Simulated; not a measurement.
Structure relaxation of As2O3

Level of theory: DFT PBE, scalar-relativistic, plane waves, PAW. Cutoff 420 eV, Γ-centred k mesh, Gaussian smearing, no spin polarisation in the final step.

As2O3 was placed on the corundum structure type (R-3c, No. 167), with As in place of Al, at a guessed volume.

```
As O
1.0
     2.94577    1.70074    5.36174
    -2.94577    1.70074    5.36174
     0.00000   -3.40148    5.36174
As O
4 6
Cartesian
  0.0000 0.0000 13.7075
  0.0000 0.0000 10.4203
  0.0000 0.0000 2.3777
  0.0000 0.0000 5.6649
  -1.1415 -1.7007 6.7022
  2.0436 -0.1382 6.7022
  -0.9021 1.8389 6.7022
  1.1415 1.7007 9.3830
  -2.0436 0.1382 9.3830
  0.9021 -1.8389 9.3830
```

Cell and atoms relax at zero pressure; the relaxation can't lower the symmetry of the start. After a coarse first stage the cell is made exact in the group found at 0.06 Å.

Formation energies are uncorrected and refer to the elements' standard structures at the same level (O₂ as a molecule).

(1) What does it relax into?

(2) What are its volume, energy, density and gap?

## Answers

(1) It keeps R-3c (No. 167), but not the shape of the type it started on. Conventional cell: a = 5.018 Å, c = 29.409 Å. As has 3 O at 1.81 Å; O has 2 As at 1.81 Å.

```xyz
10
Lattice="2.5090 1.4486 9.8030 -2.5090 1.4486 9.8030 0.0000 -2.8972 9.8030" Properties=species:S:1:pos:R:3 pbc="T T T"
As    0.0000    0.0000   26.0974
As    0.0000    0.0000   18.0163
As    0.0000    0.0000    3.3117
As    0.0000    0.0000   11.3929
O    -0.6535   -1.4486   12.2538
O     1.5813    0.1584   12.2538
O    -0.9278    1.2902   12.2538
O     0.6535    1.4486   17.1553
O    -1.5813   -0.1584   17.1553
O     0.9278   -1.2902   17.1553
```

(2) The volume per atom is 21.4 Å³ and the density is 3.1 g/cm³. The energy over the elements is -1.140 eV/atom and the gap on the 6×6×6 mesh is 3.23 eV.

The final run used a 6×6×6 mesh on its 10-atom cell and 0.02 eV smearing. No dispersion correction is applied, so the spacing between layers, chains or molecules is poorly fixed, and with it the volume and density. Symmetry constrained the relaxation, so the result can be a saddle point. The steps took of the order of 19 core-minutes in all.